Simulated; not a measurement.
Relaxing ThP (rocksalt structure)

**The experiment.** The Crystallography Open Database holds a cell as deposited of cubic ThP (space group Fm-3m), temperature not stated (1971): a = 5.832 Å, 24.80 Å³/atom.

The computed numbers are results of r²SCAN, scalar-relativistic (no spin polarisation) in a plane-wave PAW code at 500 eV, Γ-centred 10×10×10 mesh, 0.05 eV Gaussian smearing. The datasets are the program's generated set soft_2.

The start was a prototype's sites filled with these elements; the Crystallography Open Database holds the compound in this structure.

The first cell, 8 % over the database's volume:

```cif
data_structure
_symmetry_space_group_name_H-M 'P 1'
_symmetry_Int_Tables_number 1
_cell_length_a 4.2274
_cell_length_b 4.2274
_cell_length_c 4.2274
_cell_angle_alpha 60.000
_cell_angle_beta 60.000
_cell_angle_gamma 60.000
_cell_volume 53.42
loop_
_atom_site_label
_atom_site_type_symbol
_atom_site_fract_x
_atom_site_fract_y
_atom_site_fract_z
_atom_site_occupancy
Th1 Th 0.50000 0.50000 0.50000 1
P1 P 0.00000 0.00000 0.00000 1
```

The first steps of the search for zero pressure:

| run | level | k-mesh | kind | V (Å³/atom) | P (GPa) | gap on the mesh (eV) |
| --- | --- | --- | --- | --- | --- | --- |
| 1 | PBE, 420 eV | 6×6×6 | fixed cell | 26.71 | -6.1 | metal |
| 2 | PBE, 420 eV | 6×6×6 | fixed cell | 25.63 | -2.2 | metal |

Problem. At which volume does r²SCAN reach zero pressure?

Solution. 25.27 Å³/atom, about 5.4 % under the start.

The steps that followed:

| run | level | k-mesh | kind | V (Å³/atom) | P (GPa) | E − E(final) (meV/atom) | gap on the mesh (eV) |
| --- | --- | --- | --- | --- | --- | --- | --- |
| 3 | PBE, 420 eV | 6×6×6 | fixed cell | 25.12 | 0.0 | – | metal |
| 4 | r²SCAN | 10×10×10 | fixed cell | 25.12 | 0.7 | 0.3 | metal |
| 5 | r²SCAN | 10×10×10 | fixed cell | 25.23 | 0.2 | 0.0 | metal |
| 6 | r²SCAN | 10×10×10 | fixed cell | 25.27 | 0.0 | 0.0 | metal |

Cell and atoms are those of this level's equilibrium.

The final structure (symmetry read at 0.01 Å). The structure is cubic, space group Fm-3m (No. 225). Conventional cell: a = 5.869 Å, b = 5.869 Å, c = 5.869 Å, α = 90.00°, β = 90.00°, γ = 90.00°. Around Th (site symmetry m-3m) lie 6 P at 2.93 Å. P (site symmetry m-3m) is surrounded by 6 Th at 2.93 Å. (Neighbours are counted to 15 % beyond the shortest distance.)

At the final geometry the gap, band path included, is zero (metallic). The equation of state gives B0 = 116 GPa and B0′ = 4.2. Against the elements' standard states, run alike and uncorrected, the formation energy is -1.73 eV/atom. 

**Why it comes out so.**

The calculation's cell holds 17 valence electrons, an odd number. Without magnetic order each band takes two, so one stays part-filled and the crystal must be a metal. (Only strong correlation, outside this picture, could make a Mott insulator of it.) A formal count (Th⁴⁺, P³⁻) leaves 1 electron a formula unit beyond the anions' closed shells. It goes into the bands above the anion p states, which fits the metal found.

**Comparison.** The computed cell (5.869 Å, 25.27 Å³/atom) differs from the database's by +1.9 % in volume, about +0.6 % in length. The static lattice lacks zero-point motion and thermal expansion, roughly 0.4 to 1.1 % in volume at 300 K (room temperature assumed) by Grüneisen's rule, γ·3k_BT/(B0·V0) with γ of 1 to 2.5, so this level's own overestimate is larger than the figure, nearer 2.3 to 2.9 %. Spin–orbit coupling, left out, also moves the volume of such heavy elements' compounds.

These numbers lack spin–orbit coupling. Spin polarisation wasn't tried.

Wall-clock times with 2 atoms in the input, where recorded: PBE single point (3 runs), 0.53 to 0.54 s each; r2SCAN single point (9 runs), 2.6 to 9.6 s each. They ran on 2 threads (processor not recorded). Each time covers all that its run computed. The program was a development build.
